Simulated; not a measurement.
A free-standing honeycomb monolayer of MgSe, relaxed with r2SCAN. In-plane lattice: a = 4.281 Å, b = 4.281 Å, γ = 120.0°; thickness between the outer nuclei 0.00 Å. Around Mg lie 3 Se at 2.47 Å; around Se lie 3 Mg at 2.47 Å.

The questions ask for values computed with a PAW code on this geometry. The cell comes from a prototype generator: it can be a known phase or a hypothetical one. Spin polarisation is off.

(1) Is there a gap with LDA, and of what kind?

(2) How does the gap change from LDA to r2SCAN (12×12×1)?

(3) How does the gap change from LDA to HSE06 (6×6×1)?

(4) What does LC-ωPBE give for the gap (6×6×1 mesh)?

Answers

(1) With LDA the valence top lies at K and the conduction bottom at Γ, 2.59 eV higher; the smallest vertical gap, at Γ, is 3.10 eV.

(2) r2SCAN gives an indirect gap of 3.50 eV, from K to Γ; the least direct gap is 4.00 eV at Γ. The gap differs by +0.91 eV from LDA's.

(3) HSE06 gives an indirect gap of 3.81 eV, from K to Γ; the least direct gap is 4.29 eV at Γ. The gap differs by +1.22 eV from LDA's.

(4) LC-ωPBE gives an indirect gap of 8.75 eV, from K to Γ; the least direct gap is 9.05 eV at Γ. The gap differs by +6.16 eV from LDA's.

The runs are scalar-relativistic, without spin-orbit coupling.

The meshes of the hybrids are coarse, so their gaps aren't converged to the digits shown.

Set aside, since their points miss a band edge that the other levels read or their mesh is too coarse: Hartree-Fock.

Run times: 7 timed runs behind this (inputs of 2 atoms) took 5.5 to 35 s of wall time each (median 13 s), on 2 threads of AMD EPYC 7R13 (Zen 3), plus one NVIDIA H100 GPU for 4 of the runs. Of these: LDA single point, 5.5 s on 2 threads; HSE06 single point, 35 s on one NVIDIA H100 GPU, with 2 threads. Each time covers all that its run computed. The hosts were shared, and the program was a development build.
